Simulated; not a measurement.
# CsCl-type YHg

The computed numbers are results of PBEsol, scalar-relativistic (no spin polarisation) in a plane-wave PAW code at 420 eV, 8×8×8 k-mesh, Gaussian smearing of 0.05 eV; PAW files: the program's generated set soft_2.

```yaml
crystal:
  lattice:
    - [3.66712, 0.00000, 0.00000]
    - [0.00000, 3.66712, 0.00000]
    - [0.00000, 0.00000, 3.66712]
  atoms:
    - { symbol: Y, position: [0.00000, 0.00000, 0.00000] }
    - { symbol: Hg, position: [0.50000, 0.50000, 0.50000] }
```

The start was a prototype's sites filled with these elements; the Crystallography Open Database holds the compound in this structure.

The cell is relaxed to zero pressure at this level.

Path: Γ–X–M–Γ–R–X | R–M, with Γ = (0.000, 0.000, 0.000), X = (0.000, 0.500, 0.000), M = (0.500, 0.500, 0.000), R = (0.500, 0.500, 0.500) in reciprocal vectors of the calculation's cell.

Is it a metal or an insulator, and if it has a gap, where are the band edges on this path?

A metal: bands cross the Fermi level.

Bands as a text map, energy in eV from the Fermi level (dashes), each leg drawn with the same width:
```
  2.86 |             ***    *     *   * *          **
  2.57 |  *         *  *      **       **      *     
  2.29 |                *  *                         
  2.00 |   *       *     **     **     *        *    
  1.71 |    *     *        *             *      *    
  1.43 |     *   *                *                  
  1.14 |      ***       *      *      * * **     *   
  0.86 |        ** **  * **      *        *       *  
  0.57 |          *  **         *        *     *   **
  0.29 |***      * *        ****                     
  0.00 |--*******---------**----*---------**---------
 -0.29 |   *        *   **         *    *            
 -0.57 |             ***  *      *   *        *    **
 -0.86 |             * *               *          *  
 -1.14 |    *            *        *              *   
 -1.43 |            *   *             *      *  *    
 -1.71 |                           *  **       *     
 -2.00 |                            **      ***      
 -2.29 |     *     *                    *    *       
 -2.57 |                                             
 -2.86 |          *                      *           
 -3.14 |      *  *                   *        *      
 -3.43 |                           *      *          
 -3.71 |       **                          *   *     
 -4.00 |                              *         *    
 -4.29 |                          *              *   
 -4.57 |             ***               *          ***
 -4.86 |        *****                   ***          
        Γ      X      M      Γ      R      XR       M
```

The calculation's cell holds 31 valence electrons, an odd number. Without magnetic order each band takes two, so one stays part-filled and the crystal must be a metal. (Only strong correlation, outside this picture, could make a Mott insulator of it.)

Spin–orbit coupling, which matters for such heavy elements, is left out.

The PBEsol single point behind this (2 atoms in its input) needed 4.3 s of wall time on 4 threads (processor not recorded). The program was a development build.
